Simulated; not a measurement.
Ti4W: competing structures

All numbers below come from an electronic-structure code, DFT PBE, scalar-relativistic, plane waves, PAW. Settings: cutoff 420 eV, Γ-centred meshes spaced at most about 0.3 Å⁻¹, and about 0.25 Å⁻¹ or finer for metals (2π included), Gaussian smearing. No spin polarisation.

The zero of energy is the elements' standard structures at the same level; no fitted shifts are applied.

All energies are static (0 K, no zero-point motion). The comparison covers the computed candidates alone. These runs have no spin–orbit coupling, which can matter for W.

Invented guesses were relaxed alike, and ends that match in structure were merged. ΔE counts from the first row. Coordination counts all near atoms (those within 1.25 times the shortest distance at each site; a plus sign parts nearer from farther groups; a slash parts the counts of unlike sites). The ends were matched against large subsets of the Crystallography Open Database and the Materials Project, so a missing match doesn't prove that a structure is unreported.

| # | reached from | type and space group | atoms | Å³/atom | coordination | ΔE (meV/atom) | gap on mesh (eV) | in databases |
| --- | --- | --- | --- | --- | --- | --- | --- | --- |
| 1 | Co4H type (P-3m1) | P-3m1 (No. 164) | 5 | 17.0 | Ti 12, W 12 | 0 | 0.00 | no match |
| 2 | random cell | Cmmm (No. 65) | 5 | 19.4 | Ti 2+2/8, W 6 | 713 | 0.00 | no match |
| 3 | GeF4 type (I-43m), changed on relaxing | Im-3m (No. 229) | 5 | 20.9 | Ti 2+6, W 8 | 763 | 0.00 | no match |
| 4 | Mn4N type (Pm-3m) | Pm-3m (No. 221) | 5 | 17.8 | Ti 2/6, W 12+8 | 1018 | 0.00 | no match |

The lowest: Space group P-3m1 (No. 164), trigonal, a = 2.880 Å, c = 11.853 Å. Ti on its first site has 9 Ti at 2.85–2.88 Å and 3 W at 2.91 Å; Ti on its second site is surrounded by 12 Ti at 2.85–2.96 Å; W has 6 W at 2.88 Å and 6 Ti at 2.91 Å. Its energy over the elements is +0.14 eV/atom. It can't be a ground state, since the elements alone are lower. An observed structure of this formula, if there is one, may be missing.

```cif
data_structure
_symmetry_space_group_name_H-M 'P-3m1'
_symmetry_Int_Tables_number 164
_cell_length_a 2.8802
_cell_length_b 2.8802
_cell_length_c 11.8534
_cell_angle_alpha 90.000
_cell_angle_beta 90.000
_cell_angle_gamma 120.000
_cell_volume 85.16
loop_
_atom_site_label
_atom_site_type_symbol
_atom_site_symmetry_multiplicity
_atom_site_Wyckoff_symbol
_atom_site_fract_x
_atom_site_fract_y
_atom_site_fract_z
_atom_site_occupancy
Ti1 Ti 2 d 0.33333 0.66667 0.79819 1
Ti2 Ti 2 d 0.33333 0.66667 0.39676 1
W1 W 1 a 0.00000 0.00000 0.00000 1
```

The second: Space group Cmmm (No. 65), orthorhombic, a = 5.099 Å, b = 8.410 Å, c = 4.515 Å. Ti on a site of symmetry m2m has 2 W at 2.67 Å and 6 Ti at 2.78–2.92 Å; Ti on a site of symmetry mmm is surrounded by 2 Ti at 2.26 Å, 2 Ti at 2.78 Å, 4 Ti at 2.92 Å and 4 W at 3.41 Å; around Ti on a second site of symmetry mmm lie 2 Ti at 2.26 Å and 2 W at 2.55 Å; around W lie 6 Ti at 2.55–2.67 Å and 4 Ti at 3.41 Å. Counting all near atoms, the first has Ti 12, W 12 and the second has Ti 2+2/8, W 6. Cells relaxed within their symmetry can be saddle points.

```
CELL_PARAMETERS angstrom
2.54941 -4.20479 0.00000
2.54941 4.20479 0.00000
0.00000 0.00000 4.51460
ATOMIC_POSITIONS crystal
Ti 0.33095 0.66905 0.50000
Ti 0.66905 0.33095 0.50000
Ti 0.00000 0.00000 0.50000
Ti 0.00000 0.00000 0.00000
W 0.50000 0.50000 0.00000
```

Some candidate types were left out of the draw beforehand, so a known form may be missing.
